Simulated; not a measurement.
## SnPb₂S₃ (I4/mmm)

Theory: DFT PBE, scalar-relativistic, plane waves, PAW.

Settings: cutoff 420 eV, Γ-centred mesh 12×12×12 on the computed 6-atom cell, Gaussian smearing of 0.01 eV; no spin polarisation.

The structure is relaxed at this level of theory with its symmetry kept, and needn't be the ground state of this composition.

Space group I4/mmm (No. 139). a = 4.214 Å, b = 4.214 Å, c = 17.880 Å, α = 90.00°, β = 90.00°, γ = 90.00°
| atom | site | symmetry | x | y | z |
| --- | --- | --- | --- | --- | --- |
| Sn | 2a | 4/mmm | 0.0000 | 0.0000 | 0.0000 |
| Pb | 4e | 4mm | 0.5000 | 0.5000 | 0.1659 |
| S | 4e | 4mm | 0.5000 | 0.5000 | 0.3365 |
| S | 2b | 4/mmm | 0.5000 | 0.5000 | 0.0000 |

| Item | Value |
| --- | --- |
| Space group | I4/mmm (No. 139) |
| Volume per atom | 26.46 Å³ |
| Formation energy from the elements' standard states (uncorrected) | -0.500 eV/atom |
| Kohn–Sham band gap | 0.07 eV, direct at N |
| Orbital (Löwdin) character of the top 1 eV of the valence band | S 3p 60 %, Sn 5s 17 % |
| Orbital (Löwdin) character of the lowest 1 eV of the conduction band | Pb 6p 44 %, Sn 5p 26 %, S 3s 14 %, S 3p 10 % |
| Electron masses at the edge by direction of the standard setting (m_e; one valley, along these axes only; no spin-orbit coupling) | x: 0.064; y: 0.17; z: 0.080 |
| Hole masses at the edge by direction of the standard setting (m_e; one valley, along these axes only; no spin-orbit coupling) | x: 0.066; y: 0.12; z: 0.075 |
| Bader charge by site (e) | Sn (1 in the cell) 1.01, Pb (2 in the cell) 1.00, S (2 in the cell) -1.00, S (1 in the cell) -1.00 |

Spin-orbit coupling is left out, which matters for the bands of heavy elements.

The cell was found from a structure generator's guess, not taken from experiment. Kohn–Sham gaps at this level usually fall short of measured ones. Löwdin shares on free-atom orbitals overweight diffuse shells in the empty bands.

Wall time of the runs with 6 atoms in the input, where recorded: PBE single point, 2.6 min; PBE cell relaxation, 2.6 min. They ran on one thread of Intel Xeon Platinum 8488C (Sapphire Rapids). Launch command: `dft run input.yaml --threads 1 --pin off --max-ram 2560MiB --backend cpu --events-out ev --progress --plain --runs-dir out`. This isn't a like-for-like benchmark. The hosts were shared, so the times are rough. The program was a development build.
